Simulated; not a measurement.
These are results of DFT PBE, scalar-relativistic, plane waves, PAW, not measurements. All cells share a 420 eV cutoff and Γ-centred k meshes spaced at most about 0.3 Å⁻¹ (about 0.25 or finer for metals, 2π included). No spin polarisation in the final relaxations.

These are static total energies at zero pressure.

Two relaxed structures of ScAl:

A.

```
Sc Al
1.0
     0.00000    2.83032    2.83032
     2.83032    0.00000    2.83032
     2.83032    2.83032    0.00000
Sc Al
1 1
Direct
  0.00000 0.00000 0.00000
  0.50000 0.50000 0.50000
```

B.

```
Sc Al
1.0
     3.20665    0.00000    0.00000
    -1.60332    2.77704    0.00000
     0.00000    0.00000    9.28463
Sc Al
2 2
Direct
  0.33333 0.66667 0.25000
  0.66667 0.33333 0.75000
  0.00000 0.00000 0.00000
  0.00000 0.00000 0.50000
```

Question: Which form is favoured at zero pressure, and by what margin per atom?

Answer: B is lower, by 0.36 eV/atom. A has the rock salt type, space group Fm-3m (No. 225), 22.7 Å³/atom and no gap on its mesh; B has Sc and Al ordered on dhcp sites, space group P6_3/mmc (No. 194), 20.7 Å³/atom and no gap. Counting all near atoms (those within 1.25 times the shortest distance at each site), A has Sc 6, Al 6 and B has Sc 12, Al 12. The denser one is the lower, and pressure would at first widen the difference. In A, Sc has 6 Al at 2.83 Å; around Al lie 6 Sc at 2.83 Å. In B, Sc is surrounded by 6 Al at 2.97 Å and 6 Sc at 3.21 Å; Al is surrounded by 6 Sc at 2.97 Å and 6 Al at 3.21 Å. Both come from invented guesses.

Cells relaxed within their symmetry can be saddle points.

Of two of the runs behind this (PBE cell relaxation; inputs of 2 to 4 atoms), the shorter took 26 s of wall time and the longer 91 s, on one thread of Intel Xeon Platinum 8259CL (Skylake/Cascade Lake). Launch command: `dft run input.yaml --threads 1 --pin off --max-ram 2560MiB --backend cpu --events-out ev --progress --plain --runs-dir out`. The hosts were shared, so the times are rough. The program was a development build.
